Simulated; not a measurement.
Below is a relaxed structure of Ga2FeN2. The cell was found from a proposed guess, not taken from experiment.

The calculation used DFT PBE, scalar-relativistic, plane waves, PAW. Cutoff 420 eV, Γ-centred mesh, Gaussian smearing, collinear spin.

```
Ga Fe N
1.0
     3.03349    0.00000    0.00000
    -1.51674    2.62708    0.00000
     0.00000    0.00000    7.28334
Ga Fe N
2 1 2
Direct
  0.33333 0.66667 0.66661
  0.66667 0.33333 0.33339
  0.00000 0.00000 0.00000
  0.66667 0.33333 0.81480
  0.33333 0.66667 0.18520
```

The zero of energy is the elements' standard structures at the same level (N₂ as a molecule); no fitted shifts are applied.

Question: What space group does it have?

Answer: P-3m1 (No. 164). Conventional cell: a = 3.033 Å, c = 7.283 Å. Ga has 3 N at 2.06 Å; Fe is surrounded by 6 N at 2.21 Å; N has 3 Ga at 2.06 Å and 3 Fe at 2.21 Å.

Question: How far does it lie from the elements in energy?

Answer: +0.28 eV/atom. A positive value: parting into the elements would lower its energy.

Question: Is it a metal?

Answer: Yes, bands cross the Fermi level on the 12×12×4 mesh.

Question: Which magnetic moments does it keep?

Answer: 0.76 μB per atom net, the space between the atoms included; by site: Fe 3.2; N 0.2 (×2) μB.

The last run used collinear spin, a 12×12×4 mesh (in the run's order of axes) for its 5-atom cell and Gaussian smearing of 0.10 eV. Another magnetic order may lie lower. A structure relaxed within its symmetry needn't be a true minimum. Another cell of the same search, in P4/mmm, lies 196 meV/atom lower, so this cell isn't the stable form at this level.

Time and hardware: 3 of the runs behind this (PBE cell relaxation; inputs of 5 atoms) needed 69 s to 5.7 min of wall time each, on one thread of Intel Xeon at 2.5 GHz (Skylake/Cascade Lake). Launch command: `dft run input.yaml --threads 1 --pin off --max-ram 2560MiB --backend cpu --events-out ev --progress --plain --runs-dir out`. The hosts were shared, so the times are rough. The program was a development build.
